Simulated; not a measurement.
# Calculated coordination and ¹⁷O quadrupole coupling for V2O5 under strain

Cell: a diffraction structure from the COD, relaxed with PBE at fixed cell and then changed (z compressed by 2 %, ions relaxed).

```
V O
1.0
     3.56400    0.00000    0.00000
     0.00000   11.51200    0.00000
     0.00000    0.00000    4.28064
V O
4 10
Cartesian
  0.0000 9.8021 0.4843
  0.0000 1.7099 0.4843
  1.7820 4.0461 3.7963
  1.7820 7.4659 3.7963
  0.0000 9.8384 2.0694
  0.0000 1.6736 2.0694
  1.7820 4.0824 2.2112
  1.7820 7.4296 2.2112
  0.0000 7.8375 4.2566
  0.0000 3.6745 4.2566
  1.7820 2.0815 0.0241
  1.7820 9.4305 0.0241
  0.0000 0.0000 4.2898
  1.7820 5.7560 -0.0092
```

Atom numbers follow the list; atoms alike are taken as one site, whose name carries the number of the first.

All values are calculated (DFT, PBE, plane waves and PAW, scalar-relativistic, 420 eV cutoff, Γ-centred 7×2×6 k-points, Fermi–Dirac smearing 0.02 eV), not measured.

Q(¹⁷O) = -25.58 mb.

**Question.** Rank these O sites by |C_Q|, smallest first.
A. O13: 2 V at 1.77 Å, angle 149°
B. O9: 3 V at 1.88–2.03 Å
C. O5: 1 V at 1.59 Å

**Answer.** C (0.713 MHz, η = 0.71), B (3.21 MHz, η = 0.69), A (3.74 MHz, η = 0.00).

At O13 V_zz points along the bisector of its two bonds (within 1°). Like point charges on the first shell alone (each adding as 1/d³) would give another order (O9 < O5 < O13): the covalent part of each bond and the atoms beyond the first shell count as well.

Timing: the run behind this (14 atoms in its input) took 37 s of wall time on 4 threads of Intel Xeon Platinum 8259CL (Skylake/Cascade Lake), with a peak memory of 0.85 GiB. Launch command: `dft run input.yaml --threads 4 --pin off --max-ram 8192MiB --backend cpu --events-out ev --progress --plain --runs-dir out`. The host was shared, and the program was a development build.
